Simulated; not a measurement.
input.yaml

```yaml
crystal:
  lattice:
    - [14.0, 0.0, 0.0]
    - [0.0, 14.4, 0.0]
    - [0.0, 0.0, 14.8]
  atoms:
    - { symbol: Mo, position: [0.5, 0.5, 0.5], spin: 6.0 }
  symmetry: { detect: false, time_reversal: true }
hamiltonian:
  xc: blyp
  pseudopotentials:
    kind: paw
    paw:
      Mo: "pseudopotentials/Mo.paw"
basis:
  ecutwfc: 420
  fft_grid_basis: typed
kpoints:
  mp_grid: { grid: [1, 1, 1], shift: [0, 0, 0] }
magnetization:
  spin_polarized: true
scf:
  occupations: { method: fermi_dirac, width: 0.01 }
```

and its output:

```
Engine: dft, aarch64-unknown-linux-gnu
Pseudopotentials: kind: paw
Pseudopotential: Mo, paw, valence charge 14, recommended cutoff 420 eV (normal) 
Functional definition: BLYP
  parameter beta = 0.0042
  parameter a = 0.04918
  parameter b = 0.132
  parameter c = 0.2533
  parameter d = 0.349
  exchange = b88_x(beta = beta)
  correlation = lyp_c(a = a, b = b, c = c, d = d)
Crystal: 1 atoms, lattice volume = 2983.680 Å³
Basis set: ecut = 420 eV, 58327 PW (Γ), exchange–correlation on 192×200×200 points (8 copies of the dense FFT grid, shifted against one another)
Bands: 14, of which v1, the nominal top of the filled ones, is band 7 counted from 1 (6 counted from 0)
Symmetry: 1 space group operations
k-points: 1
Non-local potential: Mo, projectors of the file, l = 0: 3, l = 1: 2, l = 2: 2, l = 3: 1
PAW form: soft (Blöchl's): semilocal exchange-correlation on the pseudo side does not see the compensation charge
PAW frozen core: Mo, regenerated for the run's functional, and the local potential with it (the file was generated under x = pbe(κ = 0.804, μ = 0.2195149727645171), c = pbe(β = 0.06672455060314922))
PAW one-centre angular grid: Mo, 590 points (default); XC on 64 Gauss nodes
Initial density: superposition of atomic densities (neutral atoms: chi_scale 0, normalization atom)
Starting moments: Σ|m| = 6 μB on 1 of 1 site
Initial wavefunctions: pseudopotential atomic-orbital guess
Functional: x = b88, c = lyp
iter 1 solved again at ethr=3.46e-4 eV; its pass at ethr=3.10e-3 eV (dr2=4.84e-2 eV) is discarded
SCF iter   1: F=—  HF=-4963.373430 eV  |F-HF|=—  |Δ(HF+E_count)|=         —  Δρ=6.89e-4 (↑6.89e-4 ↓4.15e-4)  dr2=5.29e-2  dr2_m=4.02e-3  M=6.000 μB ∫|m|=6.006 μB  β_m=0.30  ethr=3.46e-4  ⟨swp⟩=1.0  Hψ=237  notcnv=0
Mixer restart at iter 1: flushing history
spin=Collinear: Resta preconditioning applied to the charge; magnetization (m = ρ↑ − ρ↓) channel mixes plain (no charge-response kernel on spin).
SCF iter   2: F=—  HF=-4963.371006 eV  |F-HF|=—  |Δ(HF+E_count)|=   2.42e-3  Δρ=3.07e-4 (↑3.07e-4 ↓2.46e-4)  dr2=8.20e-3  dr2_m=1.45e-3  M=6.000 μB ∫|m|=6.006 μB  β_m=0.39  ethr=3.46e-4  ⟨swp⟩=3.5  Hψ=58  notcnv=0
SCF iter   3: F=—  HF=-4963.372667 eV  |F-HF|=—  |Δ(HF+E_count)|=   1.66e-3  Δρ=1.77e-4 (↑1.77e-4 ↓1.14e-4)  dr2=8.08e-4  dr2_m=4.33e-4  M=6.000 μB ∫|m|=6.006 μB  β_m=0.61  ethr=5.86e-5  ⟨swp⟩=3.5  Hψ=63  notcnv=0
SCF iter   4: F=—  HF=-4963.373020 eV  |F-HF|=—  |Δ(HF+E_count)|=   3.53e-4  Δρ=1.80e-5 (↑1.80e-5 ↓1.74e-5)  dr2=3.30e-6  dr2_m=7.74e-6  M=6.000 μB ∫|m|=6.006 μB  β_m=0.67  ethr=5.77e-6  ⟨swp⟩=4.5  Hψ=79  notcnv=0
SCF iter   5: F=—  HF=-4963.373570 eV  |F-HF|=—  |Δ(HF+E_count)|=   5.50e-4  Δρ=3.55e-6 (↑3.55e-6 ↓2.27e-6)  dr2=3.62e-7  dr2_m=2.00e-7  M=6.000 μB ∫|m|=6.006 μB  β_m=0.80  ethr=2.36e-8  ⟨swp⟩=4.5  Hψ=80  notcnv=0
SCF iter   6: F=—  HF=-4963.373575 eV  |F-HF|=—  |Δ(HF+E_count)|=   5.11e-6  Δρ=5.05e-7 (↑5.05e-7 ↓1.67e-7)  dr2=1.34e-8  dr2_m=2.00e-9  M=6.000 μB ∫|m|=6.006 μB  β_m=0.70  ethr=2.58e-9  ⟨swp⟩=2.5  Hψ=49  notcnv=0  defer=4
iter 7 did not close the SCF: its close was put off for the exchange–correlation potential of the local minority spin (scf_convergence_deferred on its scf_iter line)
SCF iter   7: F=-4963.373575 eV  HF=-4963.373575 eV  |F-HF|=1.24e-8  |Δ(HF+E_count)|=   1.54e-8  Δρ=1.93e-7 (↑1.93e-7 ↓5.83e-8)  dr2=1.23e-9  dr2_m=3.30e-10  M=6.000 μB ∫|m|=6.006 μB  β_m=0.66  ethr=9.58e-11  ⟨swp⟩=1.0  Hψ=82  notcnv=0
Mixer restart at iter 7: flushing history
SCF iter   8: F=—  HF=-4963.373575 eV  |F-HF|=—  |Δ(HF+E_count)|=         —  Δρ=4.07e-8 (↑4.07e-8 ↓1.29e-8)  dr2=2.02e-11  dr2_m=1.80e-11  M=6.000 μB ∫|m|=6.006 μB  β_m=0.66  ethr=7.14e-10  ⟨swp⟩=1.5  Hψ=34  notcnv=0  defer=4
iter 9 did not close the SCF: its close was put off for the readings that it lacked (scf_convergence_deferred on its scf_iter line)
SCF iter   9: F=-4963.373575 eV  HF=-4963.373575 eV  |F-HF|=2.58e-10  |Δ(HF+E_count)|=   1.87e-9  Δρ=1.36e-8 (↑1.36e-8 ↓8.74e-9)  dr2=9.55e-12  dr2_m=1.96e-12  M=6.000 μB ∫|m|=6.006 μB  β_m=0.62  ethr=1.00e-12  ⟨swp⟩=2.0  Hψ=50  notcnv=0
iter 10 did not close the SCF: its close was put off for the readings that it lacked (scf_convergence_deferred on its scf_iter line)
SCF iter  10: F=-4963.373575 eV  HF=-4963.373575 eV  |F-HF|=4.82e-11  |Δ(HF+E_count)|=  2.14e-10  Δρ=5.69e-9 (↑5.69e-9 ↓3.37e-9)  dr2=2.34e-13  dr2_m=5.07e-13  M=6.000 μB ∫|m|=6.006 μB  β_m=0.70  ethr=1.00e-12  ⟨swp⟩=1.0  Hψ=64  notcnv=0
iter 11 did not close the SCF: its close was put off for the readings that it lacked (scf_convergence_deferred on its scf_iter line)
SCF iter  11: F=-4963.373575 eV  HF=-4963.373575 eV  |F-HF|=3.64e-12  |Δ(HF+E_count)|=  4.82e-11  Δρ=2.60e-9 (↑2.60e-9 ↓8.20e-10)  dr2=2.63e-13  dr2_m=6.86e-14  M=6.000 μB ∫|m|=6.006 μB  β_m=0.62  ethr=1.00e-12  ⟨swp⟩=1.0  Hψ=64  notcnv=0
iter 12 did not close the SCF: its close was put off for the readings that it lacked (scf_convergence_deferred on its scf_iter line)
SCF iter  12: F=-4963.373575 eV  HF=-4963.373575 eV  |F-HF|=6.37e-12  |Δ(HF+E_count)|=  1.82e-12  Δρ=1.42e-9 (↑1.42e-9 ↓2.37e-10)  dr2=9.13e-14  dr2_m=1.66e-14  M=6.000 μB ∫|m|=6.006 μB  β_m=0.81  ethr=1.00e-12  ⟨swp⟩=1.0  Hψ=64  notcnv=0
iter 13 did not close the SCF: its close was put off for the readings that it lacked (scf_convergence_deferred on its scf_iter line)
SCF iter  13: F=-4963.373575 eV  HF=-4963.373575 eV  |F-HF|=2.73e-12  |Δ(HF+E_count)|=  9.09e-13  Δρ=3.92e-10 (↑3.92e-10 ↓7.56e-11)  dr2=9.79e-15  dr2_m=9.92e-16  M=6.000 μB ∫|m|=6.006 μB  β_m=0.74  ethr=1.00e-12  ⟨swp⟩=1.0  Hψ=64  notcnv=0
SCF iter  14: F=-4963.373575 eV  HF=-4963.373575 eV  |F-HF|=9.09e-13  |Δ(HF+E_count)|=  3.64e-12  Δρ=2.94e-10 (↑2.94e-10 ↓2.67e-11)  dr2=5.09e-15  dr2_m=5.79e-16  M=6.000 μB ∫|m|=6.006 μB  ethr=1.00e-12  ⟨swp⟩=1.0  Hψ=64  notcnv=0
SCF 1 converged in 14 iterations: F = -4963.373575 eV  dr2 = 5.09e-15
iteration 14: the least curvature of the free energy that was read at this close is 0.805 (0.929 in the run's own bands): not negative
SCF converged after 14 iterations
Magnetization: 6.0000 μB (10.0000 up, 4.0000 down)
Absolute magnetization: 6.0059 μB (∫|ρ↑−ρ↓|, with the PAW one-centre terms)
Spin contamination: 0.0002 ħ² per cell (⟨S²⟩ above its minimum at these occupations)
Per-site moments (μB) at R_I (Å): [(5.999862553405647, 5.775)]
Free energy (F): -4963.373575 eV
Harris-Foulkes:  -4963.373575 eV  (|F-HF|=9.09e-13)
Internal energy: -4963.373575 eV  (E = F + TS)
E sigma→0 (E₀):  -4963.373575 eV
Fermi energy:    -3.255826 eV
--- Per-component energies (eV) ---
  E_band       = -375.208446
  E_kinetic    = 440.529916
  E_local      = -3159.612113  (includes V_loc(G=0)·N_el)
  E_nonlocal   = 151.311366
  E_hartree    = 1279.812671
  E_xc         = -176.711371
  E_vxc        = -219.416414  (∫ρ·V_xc dr)
  E_paw        = -3220.890831  (= ΣΔE_a)
  E_vpaw       = -147.646571  (= ΣTr[D̂ρ^β])
  E_aug_tail   = 0.000034  (compensation charges beyond the density's cutoff)
  E_ewald      = -277.901696
  E_core_change = 0.088450  (= ΣΔE_core)
  E_smearing   = -0.000000  (= −TS)
  E_closure    = 0.000000  (closes the sum)
  Σ components = -4963.373575   (vs F -4963.373575, Δ=0.00e0)
--- Band table (eV) ---
  k-point 0 ↑: bands = ["-64.4656", "-38.6938", "-38.6938", "-38.6938", "-4.2499", "-4.1110", "-4.1110", "-4.1110", "-4.1110", "-4.1110", "-0.9632", "-0.9618", "-0.9600", "-0.0214"]
  k-point 0 ↓: bands = ["-61.9574", "-35.9663", "-35.9663", "-35.9663", "-2.4167", "-1.4154", "-1.4153", "-1.4152", "-1.4152", "-1.4152", "0.1631", "0.2788", "0.2897", "0.3016"]
```

Command:

```sh
dft run input.yaml --threads 4 --pin off --max-ram 8192MiB --backend cpu --events-out ev --progress --plain --runs-dir out
```

On 4 threads of Arm Neoverse V2 (shared host) this took about 38 s of wall time and 150 s of CPU time, with 1.7 GiB at the peak.
